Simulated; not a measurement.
## ZnF₂: the change of pressure and energy over elements with volume per atom

Density functional energy, stress (positive in compression), forces and moments (in spheres) of a cell at fixed atoms, energy at zero smearing over the elements' standard states in the same functional; plane waves with PAW datasets, Gamma-centred k mesh. The results are calculated, by an electronic-structure code.

Cell of the first row (space group Fd-3m, No. 227):
```
CELL_PARAMETERS angstrom
0.00000 4.24390 4.24390
4.24390 0.00000 4.24390
4.24390 4.24390 0.00000
ATOMIC_POSITIONS crystal
Zn 0.25000 0.25000 0.25000
Zn 0.00000 0.00000 0.00000
F 0.12500 0.12500 0.12500
F 0.12500 0.62500 0.12500
F 0.12500 0.12500 0.62500
F 0.62500 0.12500 0.12500
```

Settings of every row: functional PBE; dispersion none; spin none; wave cutoff 420 eV; k mesh 6x6x6; occupations gaussian; smearing width 0.02 eV.

Limits: the cell comes from a prototype or a list of computed structures and needn't be the stable phase.

Limits of some rows: xc potential rough in thin density (row 5).

```csv
row,volume per atom (Å³),pressure (GPa),energy over elements (eV/atom)
1,25.479,6.71,-2.1281
2,26.348,?,?
3,27.216,2.81,-2.1786
4,28.085,1.3,-2.1896
5,29.822,-1.08,-2.1901
6,30.691,-2,-2.1817
7,31.849,-3.02,-2.1634
```

Question: what pressure and energy over elements should row 2 give?

Worked fit of pressure. Take u = (V_r/V)^(2/3) − 1 with V_r = 28.953 Å³ an atom, which is twice the finite (Eulerian) strain; such expansions in the strain, on which the Birch-Murnaghan equation of state is built, carry the rest volume and the bulk modulus. The shown rows have u = 0.08895, 0.04211, 0.0205, -0.01952, -0.03812, -0.06158. Least squares give pressure = 0.013 + 59.09 × u + 168.9 × u² + 148 × u³ GPa; a parabola predicts inner rows, each left out in turn, worse (root mean square 0.021 against 0.0055 GPa). All shown rows lie on it to the printed digit. The pressure vanishes at u = -0.0002, or V = 28.96 Å³ an atom, and there the bulk modulus at fixed shape and fractions is B = −V dP/dV = (2/3)(1 + u) dP/du = 39.3 GPa. The withheld row has u = 0.06487, so the fit gives 0.013 + 59.09 × (0.06487) + 168.9 × (0.06487)² + 148 × (0.06487)³ = 4.60 GPa.

The calculation gave 4.6 GPa. The fit meets it to the printed digit.

Worked fit of energy over elements. Take u = (V_r/V)^(2/3) − 1 with V_r = 28.953 Å³ an atom, which is twice the finite (Eulerian) strain; such expansions in the strain, on which the Birch-Murnaghan equation of state is built, carry the rest volume and the bulk modulus. The shown rows have u = 0.08895, 0.04211, 0.0205, -0.01952, -0.03812, -0.06158. Least squares give energy over elements = −2.19307 + 0.0036 × u + 7.999 × u² + 1.92 × u³ eV/atom; a parabola predicts inner rows, each left out in turn, worse (root mean square 0.00027 against 2.6e-05 eV/atom). All shown rows lie on it to the printed digit. Its lowest point lies at u = -0.0002, or V = 28.96 Å³ an atom, and the curvature there gives the bulk modulus at fixed shape and fractions, B = (4/9)(1 + u)² E″(u)/V = 39.3 GPa. The withheld row has u = 0.06487, so the fit gives −2.19307 + 0.0036 × (0.06487) + 7.999 × (0.06487)² + 1.92 × (0.06487)³ = -2.1587 eV/atom.

The calculation gave -2.1586 eV/atom. The fit lies 0.0001 eV/atom (0.16 % of the column's range) below it, one unit of the last digit.

Cost: 7 timed runs behind this (PBE single point; inputs of 6 atoms) needed 5 to 7.5 s of wall time each (median 6 s), on one thread of Arm Neoverse V1. Launch command: `dft run input.yaml --threads 1 --pin off --max-ram 2560MiB --backend cpu --events-out ev --progress --plain --runs-dir out`. The hosts were shared with other jobs. The program was a development build.
